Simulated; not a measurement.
Here is an unrelaxed guess for Sc₃AlN₄.

```xyz
8
Lattice="3.4097 0.0000 0.0000 0.0000 3.4097 0.0000 0.0000 0.0000 9.6440" Properties=species:S:1:pos:R:3 pbc="T T T"
Sc    0.0000    0.0000    7.2330
Sc    1.7048    1.7048    0.0000
Sc    0.0000    0.0000    2.4110
Al    1.7048    1.7048    4.8220
N     1.7048    0.0000    8.4385
N     0.0000    1.7048    1.2055
N     1.7048    0.0000    3.6165
N     0.0000    1.7048    6.0275
```

Method: DFT PBE, scalar-relativistic, plane waves, PAW. Settings: cutoff 420 eV, Γ-centred mesh 6×6×2 on the computed 8-atom cell, Gaussian smearing of 0.10 eV; no spin polarisation.

Energies over the elements count from the elements' standard structures at the same level (N₂ as a molecule), with no fitted energy shifts.

Question: What does a single point on this coarse mesh give?

Answer: The pressure is -2.8 GPa (the mean over three directions, positive in compression), the largest force is 1.87 eV/Å, and the energy is −1.42 eV/atom against the elements. The shortest distance is 2.09 Å.

Question: How much does it gain on relaxing, and where does it end?

Answer: Relaxing gains about 0.06 eV/atom in 8 ionic steps and ends at −1.476 eV/atom on the finer mesh. The symmetry stays P-4m2 (No. 115). The volume per atom shrinks by 3.3 %, from 14.0 to 13.6 Å³. The shortest distance goes from 2.09 Å (Al–N and Sc–N) to 1.96 Å (Al–N). Conventional cell: a = 3.367 Å, c = 9.564 Å. Around Sc on a site of symmetry 2mm lie 4 N at 2.10 Å; around Al lie 4 N at 1.96 Å; N on its first site is surrounded by 4 Sc at 2.10 Å; 2 more sites not described.

The last run used an 8×8×4 mesh (in the run's order of axes) for its 8-atom cell and Gaussian smearing of 0.02 eV. The relaxation can't lower the symmetry of the start. A structure relaxed within its symmetry needn't be a true minimum. Another cell of Sc3AlN4 relaxed alike, in Cmmm, lies 160 meV/atom lower, so this cell isn't the stable form at this level.

Wall-clock times with 8 atoms in the input, where recorded: PBE single point, 7.3 s; PBE cell relaxation (3 runs), 34 s to 1.8 min each. They ran on one thread of Intel Xeon at 2.7 GHz. Launch command: `dft run input.yaml --threads 1 --pin off --max-ram 2560MiB --backend cpu --events-out ev --progress --plain --runs-dir out`. The times give a sense of scale, and aren't a controlled comparison. The hosts were shared, and the program was a development build.
